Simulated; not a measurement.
Theory: DFT PBE, scalar-relativistic, plane waves, PAW. All cells share a 420 eV cutoff and Γ-centred k meshes spaced about 0.3 Å⁻¹ or finer (0.25 for metals, 2π included). No spin polarisation in the final relaxations.

These are static total energies at zero pressure. All come from trial cells, and lower structures may exist.

Question: These unrelaxed guesses for ZnSn2N2 are each relaxed within their symmetry. Order them by the energy at which they end, lowest first.
A.

Space group P4_2/mmc (No. 131). a = 6.260 Å, b = 6.260 Å, c = 5.304 Å, α = 90.00°, β = 90.00°, γ = 90.00°
```csv
atom,site,symmetry,x,y,z
Zn,2c,mmm.,0.0000,0.5000,0.0000
Sn,4j,m2m.,0.6674,0.0000,0.0000
N,4l,m2m.,0.7237,0.0000,0.5000
```

B.

Space group Cmmm (No. 65). a = 4.893 Å, b = 9.888 Å, c = 4.505 Å, α = 90.00°, β = 90.00°, γ = 90.00°
| atom | site | symmetry | x | y | z |
| --- | --- | --- | --- | --- | --- |
| Zn | 2b | mmm | 0.5000 | 0.0000 | 0.0000 |
| Sn | 4i | m2m | 0.0000 | 0.2735 | 0.0000 |
| N | 4g | 2mm | 0.8276 | 0.0000 | 0.0000 |

C.

Space group Ibam (No. 72). a = 6.000 Å, b = 10.300 Å, c = 5.600 Å, α = 90.00°, β = 90.00°, γ = 90.00°
| atom | site | symmetry | x | y | z |
| --- | --- | --- | --- | --- | --- |
| Zn | 4a | 222 | 0.0000 | 0.0000 | 0.2500 |
| Sn | 8j | ..m | 0.8300 | 0.6700 | 0.0000 |
| N | 8j | ..m | 0.1700 | 0.9000 | 0.5000 |

D.

Space group P-3m1 (No. 164). a = 3.600 Å, b = 3.600 Å, c = 7.200 Å, α = 90.00°, β = 90.00°, γ = 120.00°
```tsv
atom	site	symmetry	x	y	z
Zn	1a	-3m.	0.0000	0.0000	0.0000
Sn	2d	3m.	0.6667	0.3333	0.3700
N	2d	3m.	0.3333	0.6667	0.2200
```

Answer: B (ends in Cmmm, 0 meV/atom), C (ends in Ibam, 26 meV/atom), D (ends in P-3m1, 60 meV/atom), A (ends in P4_2/mmc, 123 meV/atom). Even the lowest end lies +0.30 eV/atom against the elements.

Weakly bound directions are ill-defined at this level, which has no dispersion term (P-3m1), and this can change margins and order among such cells. With atoms moved at random, P-3m1 (by 116 meV/atom) fell into a lower structure; Ibam came back. Without a clear test, and held by symmetry: Cmmm and P4_2/mmc. Some types were kept out of the candidates beforehand, so the set may lack a known form.

Cost: 8 of the runs behind this (PBE cell relaxation; inputs of 5 to 10 atoms) needed 12 s to 2.7 min of wall time each (median 32 s), on one thread of Intel Xeon 6975P-C (Granite Rapids). Launch command: `dft run input.yaml --threads 1 --pin off --max-ram 2560MiB --backend cpu --events-out ev --progress --plain --runs-dir out`. The hosts were shared with other jobs. The program was a development build.
